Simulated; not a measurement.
# Phonon-limited resistivity of HfMo2 in the C11b ordering, part 2 of 4

Wanted: the electron–phonon coupling λ, α²F(ω) and the phonon-limited resistivity of HfMo2 in the C11b ordering, on meshes from cheap to dear.

DFT PBE, scalar-relativistic, plane waves, PAW.

So far. Step 2 (Rough relaxation): The largest force is now 0.0031 eV/Å and the largest stress component 0.17 GPa.

The structure was built from a prototype and need not be the compound's stable phase.

## Step 3: Relaxing cell and atoms

Lattice constant and positions set the bands and the force constants, so the cell is relaxed first.

input.yaml reads:

```yaml
crystal:
  lattice:
    - [3.223960105, 0.0, 0.0]
    - [0.0, 3.223960105, 0.0]
    - [1.6119800525, 1.6119800525, 5.0373957551]
  atoms:
    - { symbol: Hf, position: [0.0, 0.0, 0.0] }
    - { symbol: Mo, position: [0.6789136842, 0.6789136842, 0.6421726315] }
    - { symbol: Mo, position: [0.3210863158, 0.3210863158, 0.3578273685] }
kpoints:
  mp_grid: { grid: [10, 10, 10] }
hamiltonian:
  xc: pbe
scf:
  occupations: { method: gaussian, width: 0.1 }
output:
  forces: true
  stress: true
  eigenvalues: true
  write_density: true
  write_potential: true
  elf: true
  volumetric_format: npy
relax:
  adjacent_minimum: "off"
  f_tol: 0.005
  max_steps: 80
  cell: { stress_tol: 0.05 }
```

The run is started by

```bash
> dft run input.yaml --threads 4 --pin off --max-ram 8192MiB --backend cpu --events-out ev --progress --plain --runs-dir out
```

Numbers of over 12 decimals in the logs are rounded to 6 here.

The program printed:

```text
[the first part of the log is left out]
  E_vxc        = -725.261328  (∫ρ·V_xc dr)
  E_paw        = -13331.606816  (= ΣΔE_a)
  E_vpaw       = 1131.591696  (= ΣTr[D̂ρ^β])
  E_aug_tail   = 0.000086  (compensation charges beyond the density's cutoff)
  E_ewald      = -8191.485096
  E_smearing   = -0.010081  (= −TS)
  E_closure    = -0.000000  (closes the sum)
  Σ components = -25633.755887   (vs F -25633.755887, Δ=0.00e0)
--- Forces (eV/Å), atoms counted from 1 ---
  atom   1  Hf    -0.00000000     0.00000000     0.00000000
  atom   2  Mo     0.00000000     0.00000000    -0.00089696
  atom   3  Mo     0.00000000     0.00000000     0.00089696
  max |Σ_I F_I| component: 1.73e-18 eV/Å
--- Stress (GPa, compression-positive) ---
        0.022208       0.000000       0.000000
        0.000000       0.022208       0.000000
        0.000000       0.000000      -0.016964
  P = ⅓ Tr σ = 0.0092 GPa (0.092 kbar)
--- Band table (eV; the first three rows and the last of 102) ---
[...]
--- Relaxed structure (3 steps of the walk, 2 accepted, 1 SCFs on fresh bases) ---
[...]
cell:  # Å, volume = 52.3768 Å³
    - [3.223663, 0, 0.0]
    - [0, 3.223663, 0.0]
    - [1.611832, 1.611832, 5.040101]
  atoms:
    - { symbol: Hf, position: [0, 0.0, 0.0] }
    - { symbol: Mo, position: [0.678976, 0.678976, 0.642049] }
    - { symbol: Mo, position: [0.321024, 0.321024, 0.357951] }
```

Wall time 9.3 s (4 threads of Arm Neoverse V2, shared host); peak memory 0.48 GiB; 35 s of CPU time.

Little changed from the start: no atom moved by 0.005 Å and no cell edge by 0.1 %.

Numbers from this step:

```
pressure        : 0.009150 GPa
volume per atom : 17.46 Å³
```

ELF in the ac plane of the conventional cell at fractional y = 0.000, with atoms of Hf and Mo within 0.2 Å of it. It is the smooth field of the valence electrons, not physical close to the nuclei.

Ten even steps from '_' (0.16) to '@' (0.83), each cell a mean:
```
@@@@@@++..__..::..__::**@@@@
****==..__..--==--..__::==**
______..::==++++==--::..____
..::--======------====--::..
__..::----------------::..__
----::....::------::....::--
######==....::--::__..++####
==**##++..__..::..__::**##++
######==....--==::..::++####
----::....--==++==::..::----
__....::--====--==----::....
====++====--::::::--========
------====--::::----====----
____....--========--::..____
****++::..::==++--::..--++**
++####++..__::--::__::**%%**
++**##++..__..::..__::**##**
####++--....::--::....--**##
____....::----------::....__
..::--====--------====--::..
__....----==========--::..__
....____..--==++==::..____..
@@%%**--____::--::__..==##%%
@@@@@@**::____..____--##@@@@
```
Columns run along a (3.2 Å), rows up along c (10.1 Å), edges of the conventional cell, whose origin can differ from the input's. Atoms in or near the plane, at fractional coordinates: Hf at (0.00, 0.00), Mo at (0.00, 0.32), Mo at (0.00, 0.68).

Electrostatic potential energy in the ac plane of the conventional cell at fractional y = 0.000, with atoms of Hf and Mo within 0.2 Å of it. With pseudopotentials it is smooth inside the atoms' cores, unlike the true potential.

Ten even steps from '_' (-56 eV) to '@' (22 eV), each cell a mean:
```
++====**##@@@@@@@@%%##++====
++++**%%%%@@@@@@@@@@%%##**++
%%%%@@@@@@@@@@@@@@@@@@@@@@%%
@@@@@@@@@@@@@@@@@@@@@@@@@@@@
@@@@@@@@@@@@@@@@@@@@@@@@@@@@
****##%%@@@@@@@@@@@@@@%%##**
__..--**%%@@@@@@@@@@##++::..
____..==##@@@@@@@@%%**--____
__..--**%%@@@@@@@@@@##++::..
++**##%%@@@@@@@@@@@@@@%%##**
@@@@@@@@@@@@@@@@@@@@@@@@@@@@
@@@@@@@@@@@@@@@@@@@@@@@@@@@@
@@@@@@@@@@@@@@@@@@@@@@@@@@@@
%%%%@@@@@@@@@@@@@@@@@@@@@@%%
--==++##@@@@@@@@@@@@%%##++==
____::++##@@@@@@@@%%##==..__
____..==##@@@@@@@@%%**--..__
::--++##%%@@@@@@@@@@%%**==--
##%%%%@@@@@@@@@@@@@@@@@@%%%%
@@@@@@@@@@@@@@@@@@@@@@@@@@@@
@@@@@@@@@@@@@@@@@@@@@@@@@@@@
####%%@@@@@@@@@@@@@@@@%%%%##
====++##%%@@@@@@@@@@%%**++==
++++==++##@@@@@@@@%%##++==++
```
Columns run along a (3.2 Å; values clipped at the 3rd and 97th percentile), rows up along c (10.1 Å), edges of the conventional cell, whose origin can differ from the input's. Atoms in or near the plane, at fractional coordinates: Hf at (0.00, 0.00), Mo at (0.00, 0.32), Mo at (0.00, 0.68).

Valence density in the ac plane of the conventional cell at fractional y = 0.000, with atoms of Hf and Mo within 0.2 Å of it. It is the smooth field of the valence electrons, not physical close to the nuclei.

Ten steps, logarithmic in the rise over the least value, from '_' (0 e/Å³) to '@' (30 e/Å³), each cell a mean:
```
@@%%##==::__________--++##@@
**++==::____________..::==++
..________________________..
____________________________
____________________________
----::..____________....::--
****++--..__________::==++**
******==::________..::==****
****++--..__________::==++**
----::..______________..::--
____________________________
____________________________
____________________________
....______________________..
++==--::..__________..::====
****++==::________..::==****
****++==::________..::==****
++++==::..__________..--==++
......________________......
____________________________
____________________________
::::..________________....::
####++--..__________::==**##
@@@@##++::________..--**%%@@
```
Columns run along a (3.2 Å), rows up along c (10.1 Å), edges of the conventional cell, whose origin can differ from the input's. Atoms in or near the plane, at fractional coordinates: Hf at (0.00, 0.00), Mo at (0.00, 0.32), Mo at (0.00, 0.68).

The largest force is now 9.0e-4 eV/Å and the largest stress component 0.022 GPa.

## Step 4: Tight relaxation

Phonons are second derivatives about the minimum, so the remaining forces must be small: the thresholds are tightened.

input.yaml reads:

```yaml
crystal:
  lattice:
    - [3.2236631476, 0.0, 0.0]
    - [0.0, 3.2236631476, 0.0]
    - [1.6118315738, 1.6118315738, 5.0401013309]
  atoms:
    - { symbol: Hf, position: [0.0, 0.0, 0.0] }
    - { symbol: Mo, position: [0.678975702, 0.678975702, 0.642048596] }
    - { symbol: Mo, position: [0.321024298, 0.321024298, 0.357951404] }
kpoints:
  mp_grid: { grid: [10, 10, 10] }
hamiltonian:
  xc: pbe
scf:
  occupations: { method: methfessel_paxton, width: 0.2 }
output:
  forces: true
  stress: true
  eigenvalues: true
relax:
  adjacent_minimum: "off"
  f_tol: 0.001
  max_steps: 60
  cell: { stress_tol: 0.01 }
```

The program printed:

```text
[the first part of the log is left out]
  E_vxc        = -725.264194  (∫ρ·V_xc dr)
  E_paw        = -13331.604869  (= ΣΔE_a)
  E_vpaw       = 1131.597918  (= ΣTr[D̂ρ^β])
  E_aug_tail   = 0.000086  (compensation charges beyond the density's cutoff)
  E_ewald      = -8191.631341
  E_smearing   = 0.002793  (= −TS)
  E_closure    = 0.000000  (closes the sum)
  Σ components = -25633.750046   (vs F -25633.750046, Δ=0.00e0)
--- Forces (eV/Å), atoms counted from 1 ---
  atom   1  Hf     0.00000000     0.00000000     0.00000000
[...]
0.000000      -0.005222       0.000000
        0.000000       0.000000       0.007535
  P = ⅓ Tr σ = -0.0010 GPa (-0.010 kbar)
--- Band table (eV; the first three rows and the last of 102) ---
[...]
--- Relaxed structure (4 steps of the walk, 3 accepted, 1 SCFs on fresh bases) ---
[...]
cell:  # Å, volume = 52.3775 Å³
    - [3.223619, 0, 0.0]
    - [0.0, 3.223619, 0.0]
    - [1.611810, 1.611810, 5.040309]
  atoms:
    - { symbol: Hf, position: [0, 0, 0.0] }
    - { symbol: Mo, position: [0.679042, 0.679042, 0.641917] }
    - { symbol: Mo, position: [0.320958, 0.320958, 0.358083] }
```

Run time: 10 s. Hardware: 4 threads; peak memory 0.48 GiB; 38 s of CPU time.

Little changed from the start: no atom moved by 0.005 Å and no cell edge by 0.1 %.

This step gave:

| Item | Value |
| --- | --- |
| pressure | -9.69e-4 GPa |

The largest force is now 4.9e-4 eV/Å and the largest stress component 0.0075 GPa, small enough for phonons.

## Step 5: Phonons by linear response: q 2×2×2, k 6×6×6

Couplings are defined for a stable lattice alone, so phonons come first.

input.yaml reads:

```yaml
crystal:
  lattice:
    - [3.2236190802, 0.0, 0.0]
    - [0.0, 3.2236190802, 0.0]
    - [1.6118095401, 1.6118095401, 5.0403094104]
  atoms:
    - { symbol: Hf, position: [0.0, 0.0, 0.0] }
    - { symbol: Mo, position: [0.6790416298, 0.6790416298, 0.6419167403] }
    - { symbol: Mo, position: [0.3209583702, 0.3209583702, 0.3580832597] }
kpoints:
  mp_grid: { grid: [6, 6, 6] }
hamiltonian:
  xc: pbe
scf:
  occupations: { method: methfessel_paxton, width: 0.2 }
output:
  eigenvalues: true
phonons:
  method: dfpt
  qmesh: [2, 2, 2]
  temperatures: { t_max: 1000, t_step: 50 }
  qpath:
    path:
      - [[0.0, 0.0, 0.0], [0.5, 0.5, 0.5], [0.5, 0.5, 0.75], [0.5, 0.0, 0.5], [0.0, 0.0, 0.0], [0.0, 0.0, 0.5], [0.44886915, 0.0, 0.72443457]]
      - [[0.55113085, 0.0, 0.27556543], [0.0, 0.0, 0.0]]
      - [[0.5, 0.5, 0.5], [0.55113085, 0.44886915, 0.5]]
      - [[0.44886915, 0.44886915, 0.94886915], [0.0, 0.0, 0.5]]
    npoints: 10
```

The program printed:

```text
Warning: phonons: the dynamical matrix that this run interpolates holds no multipole term above the dipole-dipole one, and a site of this crystal is no centre of inversion, so its interpolated transverse optical and acoustic branches and sound speeds can stay off near Gamma, and the density of states and the thermodynamics with them. What a run solves at a wave vector of phonons.qpoints, Gamma apart, where the deck admits one, is free of this, and under fd what a larger phonons.supercell samples
[...]
Crystal: 3 atoms, lattice volume = 52.377 Å³
Basis set: ecut = 420 eV, 1005 PW (Γ), exchange–correlation on 80×80×80 points (8 copies of the dense FFT grid, shifted against one another)
Bands: 33, of which v1, the nominal top of the filled ones, is band 27 counted from 1 (26 counted from 0)
Symmetry: 16 space group operations
k-points: 30 of 216
[...]
SCF iter   1: F=—  HF=-25633.755036 eV  |F-HF|=—  |Δ(HF+E_count)|=         —  Δρ=9.64e-3  dr2=2.02e-1  ethr=1.77e-3  ⟨swp⟩=4.7  Hψ=3223  notcnv=0
[...]
SCF iter  10: F=-25633.727805 eV  HF=-25633.727805 eV  |F-HF|=1.46e-11  |Δ(HF+E_count)|=  7.28e-11  S|Δr|=    0.00e0  Δρ=1.10e-7  dr2=5.78e-12  ethr=1.00e-12  ⟨swp⟩=7.7  Hψ=5291  notcnv=0
SCF 1 converged in 10 iterations: F = -25633.727805 eV  dr2 = 5.78e-12
[...]
SCF iter   1: F=—  HF=-25633.727808 eV  |F-HF|=—  |Δ(HF+E_count)|=         —  Δρ=3.99e-7  dr2=5.52e-11  ethr=2.69e-8  ⟨swp⟩=3.0  Hψ=6149  notcnv=0
eigensolver tolerance schedule: the retry pair's looser diagonalisation over-reported the residual by 263135.21 of it (diagonalisation noise at an unbounded share of the residual, at the tolerance the schedule requests for it); recorded, not acted on — ethr = c·dr2/N_el stays at c = 1.0e-1
[...]
SCF iter   2: F=—  HF=-25633.727805 eV  |F-HF|=—  |Δ(HF+E_count)|=   2.94e-6  S|Δr|=    0.00e0  Δρ=1.96e-7  dr2=1.27e-11  ethr=1.00e-12  ⟨swp⟩=3.1  Hψ=2437  notcnv=0
SCF iter   3: F=-25633.727805 eV  HF=-25633.727805 eV  |F-HF|=1.46e-11  |Δ(HF+E_count)|=  7.28e-12  S|Δr|=    0.00e0  Δρ=1.36e-7  dr2=6.57e-12  ethr=1.00e-12  ⟨swp⟩=4.1  Hψ=2595  notcnv=0
SCF 2 converged in 3 iterations: F = -25633.727805 eV  dr2 = 6.57e-12
phonons: the bands overlap, so this run is a metal and interpolates without the dipole-dipole term. If the crystal is really an insulator or semiconductor, its LO-TO splitting is missing
NSCF: frozen V_eff on 30 k-points
[...]
DFPT response loops at q = (0, 0, 0) (fractional): preconditioner auto → Kerker (q_TF=auto, 2.742 Å⁻¹) (partly filled bands, converged f_vac=0.000); β = 1.00, the filter's whole step (`scf.mixing.beta` (0.50) is not read by the response loops under this deck's `scf.mixing.preconditioner`; to damp them name `kerker` or `kerker_dos`, under which they read `scf.mixing.beta`, and type it under 1.00, their step now; both keys bind the ground state too); Broyden in place of MSR1
[...]
SCF converged after 10 iterations
Stability not checked: this state was not tested for a lower state beside it, because cold or Methfessel-Paxton smearing, or corrected tetrahedra, fill the levels in a way that the test cannot read (fill_not_monotonic; see scf.lower_state_search)
Free energy (F): -25633.727805 eV
[...]
Internal energy: -25633.723767 eV  (E = F + TS)
E sigma→0 (E₀):  -25633.726796 eV
Entropy (-TS):   -0.004039 eV (-1.346 meV/atom)
Fermi energy:    20.577324 eV
[...]
--- Band table (eV; the first three rows and the last of 30) ---
  k-point 0: bands = [... 23 lower, 18.5995, 20.2526, 20.2551, 20.2551, 21.9382, 21.9382, 23.3644, 23.7107, ... 2 higher]
  k-point 1: bands = [... 23 lower, 19.0166, 20.2510, 20.2510, 20.3017, 21.6049, 21.6049, 23.0226, 23.3830, ... 2 higher]
  k-point 2: bands = [... 23 lower, 19.9268, 20.2530, 20.2530, 20.4104, 21.1492, 21.1492, 22.1547, 23.1364, ... 2 higher]
  k-point 29: bands = [... 23 lower, 18.8656, 18.8974, 19.4016, 21.3341, 22.2504, 22.8227, 23.3713, 23.3928, ... 2 higher]
--- Phonons (Γ-DFPT): 4 representative perturbations + reference (Σ response iterations 12) ---
  ASR residual: 4.320e-5 → 0.000e0 eV/Å²; symmetrization residual: 5.225e-6 eV/Å²
  ASR residual per site (eV/Å²): 4.32e-5 3.01e-5 3.01e-5
  Γ frequencies (cm⁻¹): 0.00 0.00 0.00 143.72 143.72 158.84 208.26 208.26 256.90
--- Phonons (arbitrary-q DFPT): 4 irreducible q on the 2×2×2 mesh ---
  q = [0.0000, 0.0000, 0.0000] (star 1, of the zone-centre solve; hermiticity 7.58e-7, symmetrization 2.77e-12): -0.00 0.00 0.00 143.72 143.72 158.84 208.26 208.26 256.90
  q = [0.0000, 0.0000, -0.5000] (star 1, 4 solved perturbations in 152 linear systems a pass and spin channel, the states on 46 of 216 k-point pairs; hermiticity 1.26e-6, symmetrization 4.72e-13): 65.51 65.51 90.22 90.22 136.72 140.07 219.88 219.88 233.06
  q = [0.0000, -0.5000, 0.0000] (star 4, 6 solved perturbations on 68 of 216 k-point pairs; hermiticity 1.76e-6, symmetrization 8.64e-14): 100.03 111.65 146.14 156.05 171.98 173.95 187.67 231.13 232.27
[...]
sum rule: each row above includes the acoustic sum rule's correction from the zone centre's row sums; it moved no ω² by more than (0.29 cm⁻¹)²
  mesh force constants: q→R imaginary residual 1.46e-17; ASR residual 4.320e-5 → 0.000e0 eV/Å²; symmetrization residual 5.329e-15 eV/Å²
  interpolated dispersion: 94 rows × 9 modes
  density of states and harmonic sums: on the 20×20×12 q-mesh, interpolated from the force constants of a 2×2×2 supercell (no non-analytic term)
  largest difference from the sums on the solved wave vectors: F 7.28e-2 eV, S 1.05e-4 and C_V 3.23e-5 eV/K
  zero-point energy: 0.090865 eV/cell   skipped modes (ω ≤ 0): 3   left out of the sums: 6.94e-5 of the cell's modes: C_V's classical limit lies that fraction below 3 k_B per atom; for a crystal, a wire or a layer, F and S can be off by more, and a phonons.interpolated_qmesh denser along its periods is the remedy for the sampling
```

Elapsed: 44 s, on 4 threads; peak memory 0.77 GiB; 2.8 min of CPU time.

Numbers from this step:

| Quantity | Value |
| --- | --- |
| zero point energy | 0.09087 eV/cell |
| share of imaginary modes in the plain interpolation between solved wavevectors | 0 |
| highest frequency, solved or plainly interpolated | 256.9 cm⁻¹ |
| Debye temperature (second moment) | 315 K |

Solved on the 2×2×2 mesh alone; all other wavevectors are interpolated. Phonon branches along the path, in cm⁻¹:

```tsv
point	branch 1	branch 2	branch 3	branch 4	branch 5	branch 6	branch 7	branch 8	branch 9
Γ	0	0	0	144	144	159	208	208	257
halfway	99	107	126	158	158	179	209	220	221
X	114	125	135	172	195	197	200	205	206
halfway	114	127	133	172	195	197	200	205	206
P	114	130	130	173	196	196	199	206	206
halfway	114	117	139	176	182	183	188	218	219
N	100	112	146	156	172	174	188	231	232
halfway	57	79	122	144	153	168	200	228	237
Γ	0	0	0	144	144	159	208	208	257
halfway	33	33	83	123	123	156	215	215	246
M	66	66	90	90	137	140	220	220	233
halfway	85	101	117	119	153	154	202	225	232
S	102	115	141	162	164	178	183	227	236
jump to S0	102	115	141	162	164	178	183	227	236
halfway	59	78	132	147	156	172	198	229	235
Γ	0	0	0	144	144	159	208	208	257
jump to X	114	125	135	172	195	197	200	205	206
halfway	114	126	134	172	196	196	201	205	206
R	114	126	134	170	194	196	203	205	206
jump to G	114	126	134	170	194	196	203	205	206
halfway	109	110	117	155	158	158	215	215	219
M	66	66	90	90	137	140	220	220	233
```

The phonon branches as a text plot (rows in cm⁻¹; labels by their first letter):

```
    252 |***                     ******             ***
    241 |   *                   *      *     **    *
    230 |    *            *******       *****  ****           ***
    219 |   *****       **       *    **** ****    **      ******
    209 |****************        *****    *         ********
    198 |       ********       **          **     **   ***
    187 |      * *    *********                ***      ***
    177 |     * ************** *             **** *    *  **
    166 |    * *          *   * *           **  ** *    ** *
    155 |******            *** ********    ** *********   ****
    145 |****            ************  ****  * *  *****      ****
    134 |      **********      *     *  **    *        ***     **
    123 |     * ***** ***       *     **   ***         *****  *
    112 |    *****************            *** **   *   *********
    102 |     *            ****        *  ** *****           * *
     91 |   **                 *        **  *   * * *         * *
     80 |   **                * **    *   **     *             *
     70 |   *                  *        ***       *             *
     59 |  *                    * *    *           * *
     48 |  *                     *   *             **
     37 |                        **   *             **
     27 | *                       **                 **
     16 |                          ***                *
      5 |*                         **
         Γ         X P      N       Γ   M     S|S    ΓR|G       M
```

Lowest modes at the softest wavevector of the mesh. Modes at q = (0.000, 0.000, 0.500), with each element's share of the kinetic energy:

```tsv
mode	frequency (cm⁻¹)	Hf %	Mo %
1	65.5	85	15
2	65.5	85	15
3	90.2	0	100
4	90.2	0	100
5	136.7	100	0
6	140.1	0	100
```

Displacements in mode 1 (65.5 cm⁻¹), the largest set to 1, in the home cell:
```
Hf1  1.00  0.00  0.00
Mo2 -0.40  0.00  0.00
Mo3  0.40  0.00  0.00
```

Displacements in mode 5 (136.7 cm⁻¹), the largest set to 1, in the home cell:
```
Hf1  0.00  0.00  1.00
Mo2  0.00  0.00  0.04
Mo3  0.00  0.00 -0.04
```

Among the solved wavevectors the lowest mode, translations apart, is 65.5 cm⁻¹, so these are real on this k mesh.

(Part 2 of 4 ends here.)

[Logs are printed without paths, hosts, clocks, repeated set-up lines and the standing remarks that a program may print on its own settings, such as how far it seeks lower states.]

[Hosts, paths, dates, database ids (printed as entryN), source tags and the programs' standing remarks are cut or masked in the printed files.]
